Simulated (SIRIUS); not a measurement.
Crystal: AlCl.

```
Al Cl
1.0
     0.00000    2.84863    2.84863
     2.84863    0.00000    2.84863
     2.84863    2.84863    0.00000
Al Cl
1 1
Cartesian
  2.8486 2.8486 2.8486
  0.0000 0.0000 0.0000
```

The cell was built by a generator and needn't be a form met in nature.

Base run:

```yaml
Program: SIRIUS 7.10.0
Functional: PBE
Potentials_or_basis: PseudoDojo 0.4.1 PBE standard (scalar relativistic)
Cutoff: 807 eV
Density_cutoff: 3227 eV
k_mesh: 8 × 8 × 8
Occupations: fermi-dirac, width 0.05 eV
Spin: no spin polarisation
```

Its results: band gap on the k mesh 0.53 eV; pressure 5.6 GPa.

Problem. The run is repeated on the same cell with these changes: functional from PBE to RPBE; libxc names from ["XC_GGA_X_PBE", "XC_GGA_C_PBE"] to ["XC_GGA_X_RPBE", "XC_GGA_C_PBE"]. What comes out?

Solution. Band gap on the k mesh 0.41 eV; pressure 7.0 GPa.

Caveats: the potentials were made for another functional, which shifts forces and pressure (some runs).

A k mesh can miss the band edges.

Wall times with 2 atoms in the input: RPBE single point, 16 s on one thread of Arm Neoverse V2; PBE single point, 21 s on one thread of Arm Neoverse V1. The times give a sense of scale, and aren't a controlled comparison. The hosts were shared with other jobs.
